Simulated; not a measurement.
All numbers below come from DFT PBE, scalar-relativistic, plane waves, PAW. All cells share a 420 eV cutoff and Γ-centred k meshes spaced at most about 0.3 Å⁻¹ (about 0.25 or finer for metals, 2π included). Spin is collinear in cells that carry moments; the others ran without spin or lost their moments.

Each guess is relaxed in cell and atoms at zero pressure, on a coarse mesh first where it starts far from rest and then on a converged one. The steps can't lower the symmetry of the start, but it can rise. Energies are static (0 K, no zero-point motion).

Two unrelaxed guesses for YbAuS3:

A. (collinear spin from parallel moments)

```yaml
crystal:
  lattice:
    - [5.10866, 0.00000, 0.00000]
    - [0.00000, 5.10866, 0.00000]
    - [0.00000, 0.00000, 5.10866]
  atoms:
    - { symbol: Yb, position: [0.00000, 0.00000, 0.00000] }
    - { symbol: S, position: [0.50000, 0.00000, 0.00000] }
    - { symbol: S, position: [0.00000, 0.50000, 0.00000] }
    - { symbol: S, position: [0.00000, 0.00000, 0.50000] }
    - { symbol: Au, position: [0.50000, 0.50000, 0.50000] }
```

B. (collinear spin from parallel moments)

```yaml
crystal:
  lattice:
    - [4.40782, 0.00000, 0.00000]
    - [0.00000, 4.40782, 0.00000]
    - [0.00000, 0.00000, 5.86502]
  atoms:
    - { symbol: Yb, position: [0.50000, 0.50000, 0.69954] }
    - { symbol: S, position: [0.50000, 0.00000, 0.19547] }
    - { symbol: S, position: [0.00000, 0.50000, 0.19547] }
    - { symbol: S, position: [0.00000, 0.00000, 0.54903] }
    - { symbol: Au, position: [0.00000, 0.00000, 0.96870] }
```

Task: Where do they end, and which end is lower?

Result: B ends lower, by 0.79 eV/atom. A: Pm-3m at 26.7 Å³/atom → Pm-3m (cubic perovskite type) at 26.9 Å³/atom; B: P4mm at 22.8 Å³/atom → P4mm at 21.3 Å³/atom. Counting S atoms around Au and Yb (those within 1.25 times the shortest such distance or 1.15 times the sum of covalent radii; a plus sign parts nearer from farther groups; the shortest distance is added where it is long for a bond), the end of A has Yb 6, Au 12 from 3.6 Å and the end of B has Yb 8, Au 1+4. End of A. Conventional cell: a = 5.126 Å. Around Yb lie 6 S at 2.56 Å; Au has 12 S at 3.62 Å (long contacts); S is surrounded by 2 Yb at 2.56 Å, 4 Au at 3.62 Å and 8 S at 3.62 Å. End of B. Conventional cell: a = 3.804 Å, c = 7.351 Å. Yb has 8 S at 2.84–2.85 Å; S on a site of symmetry 2mm is surrounded by 4 S at 2.69 Å, 2 Au at 2.77 Å and 2 Yb at 2.85 Å; Au is surrounded by 1 S at 2.31 Å and 4 S at 2.77 Å; 1 more site not described.

Ends held by symmetry can be saddle points. These runs have no spin–orbit coupling, which can matter for Au. In such compounds of Yb a zero gap at this level may well be an artefact, since no Hubbard U is applied. In P4mm an odd number of electrons in the primitive cell allows no gap without spin; a larger cell or a magnetic state could open one. The magnetic state reached may not be the lowest. Some structure types and database cells were kept out of the candidates from the start, so a known form may be missing.
